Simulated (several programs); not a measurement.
## Many methods on one cell: TlTe (GaSe-type monolayer)

A free-standing GaSe-type monolayer of TlTe, relaxed with r2SCAN in the unnamed code, was computed with several methods. In-plane lattice: a = 4.460 Å, b = 4.460 Å, γ = 120.0°; thickness between the outer nuclei 5.64 Å. Around Tl lie 1 Tl at 2.86 Å and 3 Te at 2.93 Å; around Te lie 3 Tl at 2.93 Å. These are computed values for a spin-unpolarised cell that may be hypothetical; none is a measurement.

```
CELL_PARAMETERS angstrom
4.46002 0.00000 0.00000
-2.23001 3.86249 0.00000
0.00000 0.00000 34.28182
ATOMIC_POSITIONS crystal
Tl 0.33333 0.66667 0.36260
Tl 0.33333 0.66667 0.27914
Te 0.66667 0.33333 0.40315
Te 0.66667 0.33333 0.23859
```
Periodic in the plane only; c spans the vacuum.

Gaps and times are for a single point on this cell. Times are rough, from shared hosts (Intel Xeon Platinum 8375C CPU @ 2.90GHz). PM6 (MOPAC), PM7 (MOPAC), GFN1-xTB (tblite), GFN2-xTB (tblite) treat a cluster of cells at its zone centre, which samples few k points: where these miss a band edge, the gap comes out too large for that reason alone. Gaps from k meshes are read at a limited set of points (mesh, symmetry points, PBE's band edges), so each method's own least gap may be somewhat smaller. xTB and the PM methods were fitted mostly to molecules, and can miss a solid's gap by electronvolts. Minimal bases can be far off for gaps. Times of the plane-wave ladder aren't listed, since it ran on unlike processors and cards. GLLB-SC's gap includes the derivative discontinuity. d marks a direct gap, i an indirect one (no mark: not told apart).

```tsv
method	kind	gap (eV)	atoms computed	processor time
PM6 (MOPAC)	semi-empirical	5.96	cluster	–
GFN1-xTB (tblite)	tight binding	0.91	cluster	–
GFN2-xTB (tblite)	tight binding	0.91	cluster	–
light PBE (260 eV and a coarse mesh)	light plane-wave	0.58 i	4	8.4 s
LDA	semilocal	0.52 i	4	–
PM7 (MOPAC)	semi-empirical	5.61	cluster	–
PBE/single zeta (GPAW)	small basis	0.43 i	4	–
PBE	semilocal	0.60 i	4	–
PBE+SOC	semilocal	0.48 i	4	–
r2SCAN	semilocal	0.80 i	4	–
HSE06	hybrid	1.05 i	4	–
GLLB-SC (GPAW)	model potential	1.03	4	–
PBE0	hybrid	1.62 i	4	–
```

Against HSE06 (1.05 eV) and with closed or daggered gaps left aside, the nearest gap at the points sampled is that of GLLB-SC (GPAW) (-0.02 eV) and the farthest that of PM6 (MOPAC) (+4.91 eV). HSE06 is only a yardstick of convenience, and nearness to it can be luck.

Only the rows marked +SOC include spin-orbit coupling.
